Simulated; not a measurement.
Wurtzite CdO, relaxed with r2SCAN: 6 runs, each a construction of maximally localised Wannier functions. The symmetry is P6_3mc (No. 186, hexagonal); a = 3.650 Å, c = 5.635 Å in the conventional setting, 16.25 Å³ an atom. Around Cd lie 4 O at 2.19–2.22 Å; around O lie 4 Cd at 2.19–2.22 Å. (Calculated; spin-unpolarised; the phase may be known or hypothetical.)

```yaml
crystal:
  lattice:
    - [3.65007, 0.00000, 0.00000]
    - [-1.82503, 3.16105, 0.00000]
    - [0.00000, 0.00000, 5.63499]
  atoms:
    - { symbol: Cd, position: [0.33333, 0.66667, 0.99052] }
    - { symbol: Cd, position: [0.66667, 0.33333, 0.49052] }
    - { symbol: O, position: [0.33333, 0.66667, 0.38448] }
    - { symbol: O, position: [0.66667, 0.33333, 0.88448] }
```

Windows count from the top of the filled bands, or the Fermi level where a functional gives no gap; a dash means that no such window was set (without an outer window there is no disentanglement). Rows marked drawn have settings drawn at random (some not listed).

| functional | SCF mesh | trial orbitals | functions | mesh | window (eV) | frozen (eV) | settings | Ω total (Å²) | Ω invariant (Å²) | largest spread (Å²) | least projectability | interpolation miss of the model's filled bands (eV, to the nearest computed level) |
| --- | --- | --- | --- | --- | --- | --- | --- | --- | --- | --- | --- | --- |
| PBE | 6×6×4 | Cd d | 10 | 6×6×4 | – | – | chosen | 10.37 | 10.07 | 1.17 | 0.82 | 0.012 |
| r2SCAN | 6×6×4 | Cd d, O p | 16 | 6×6×4 | – | – | chosen | 12.88 | 12.48 | 1.18 | 0.73 | 0.151 |
| HSE06 | 6×6×4 | O s, O p | 8 | 6×6×4 | – | – | chosen | 11.06 | 10.63 | 1.39 | 0.73 | – |
| PBE | 6×6×4 | Cd d | 10 | 3×3×3 | – | – | drawn | 9.40 | 9.12 | 1.09 | 0.82 | 0.101 |

Problem. Estimate from these rows what the further settings give.

| functional | SCF mesh | trial orbitals | functions | mesh | window (eV) | frozen (eV) | settings |
| --- | --- | --- | --- | --- | --- | --- | --- |
| r2SCAN | 6×6×4 | O s, O p | 8 | 6×6×4 | – | – | chosen |
| HSE06 | 6×6×4 | O p | 6 | 6×6×4 | – | – | chosen |

Solution.
```tsv
functional	SCF mesh	trial orbitals	functions	mesh	window (eV)	frozen (eV)	settings	Ω total (Å²)	Ω invariant (Å²)	largest spread (Å²)	least projectability	interpolation miss of the model's filled bands (eV, to the nearest computed level)
r2SCAN	6×6×4	O s, O p	8	6×6×4	–	–	chosen	11.97	11.48	1.51	0.65	0.146
HSE06	6×6×4	O p	6	6×6×4	–	–	chosen	10.90	10.71	1.83	0.74	–
```

Spin-orbit coupling is left out.

Timing: 6 timed runs behind this (inputs of 4 atoms) took 1 to 64 s of wall time each (median 2.4 s), on 4 threads of AMD EPYC 9R45 (Zen 5). Launch command: `dft run input.yaml --threads 4 --pin off --max-ram 3686MiB --backend cpu --events-out ev --progress --plain --runs-dir out`. The hosts were shared with other jobs. The program was a development build.
